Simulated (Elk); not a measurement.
Turning relativity up and down in Ta (fcc type)

```
CELL_PARAMETERS angstrom
0.00000 2.09234 2.09234
2.09234 0.00000 2.09234
2.09234 2.09234 0.00000
ATOMIC_POSITIONS crystal
Ta 0.00000 0.00000 0.00000
```

This is a prototype cell at a chosen volume, and whether it is the ground state is a separate question.

Computed with Elk 11.2.3 (with local patches); functional PBE, scalar-relativistic. Settings: a Γ-centred 16×16×16 k mesh, Fermi–Dirac smearing of 0.082 eV, R·Kmax = 7.5, lmax = 8, sphere radii Ta 2.58 bohr, no spin polarisation. Methods: all-electron APW+lo with Dirac cores.

Spin–orbit coupling is left out of the bands (the Dirac cores keep it), which matters for the heavy atoms. Elk's basis wasn't converged run by run.

The speed of light is multiplied by the factor in the first column at a fixed cell: 100 is the non-relativistic limit, and factors under 1 make relativity stronger than in nature. Core levels are depths below the Fermi level (valence top where gapped); d and s states are counted within 12 eV under the Fermi level. The bcc partner has the same volume and radius and a 16×16×16 mesh; energies are extrapolated to zero smearing.

| c/c0 | N(EF), interpolated DOS (states/eV/atom) | Ta 4s (eV) | Ta 4p splitting (eV) | centre of filled d (eV) | filled s in the sphere (e) | E(fcc) − E(bcc) (meV/atom) | sphere electrons − Z, Ta |
| --- | --- | --- | --- | --- | --- | --- | --- |
| 0.8 | 1.16 | 600.1 | 114.29 | -1.90 | 0.52 | 156.0 | -1.941 |
| 1 | 1.26 | 534.2 | 62.97 | -1.89 | 0.42 | ? | -1.912 |
| 5 | 1.57 | 452.1 | 2.03 | -1.90 | 0.31 | 387.3 | -1.828 |
| 100 | ? | 449.3 | 0.01 | -1.90 | 0.31 | 391.9 | -1.824 |

Question: Give the missing entry: row "1", column "E(fcc) − E(bcc) (meV/atom)".

Answer: 246.4.

Question: What belongs in the row "100", column "N(EF), interpolated DOS (states/eV/atom)"?

Answer: 1.59.

Question: One more run gave N(EF), interpolated DOS (states/eV/atom) = 1.40, Ta 4s (eV) = 483.1, Ta 4p splitting (eV) = 24.57, centre of filled d (eV) = -1.89, filled s in the sphere (e) = 0.35, E(fcc) − E(bcc) (meV/atom) = 331.9, sphere electrons − Z, Ta = -1.867. By which factor was the speed of light scaled?

Answer: 1.5. The s level of the table deepens steadily as c falls, which places it among the rows.

Question: How does the Ta 4p splitting scale with c?

Answer: From c/c0 = 0.8 to 5 it falls from 114.29 to 2.03 eV, a power of c^-2.20. First-order theory gives c^−2; the excess comes from higher orders in (Z/c)², which pull the p1/2 state in.

Time and hardware: 10 timed runs behind this needed 22 to 25 s of wall time each (median 23 s), on one thread of Arm Neoverse V2. Launch command: `OMP_NUM_THREADS=1 elk`. The hosts were shared with other jobs.
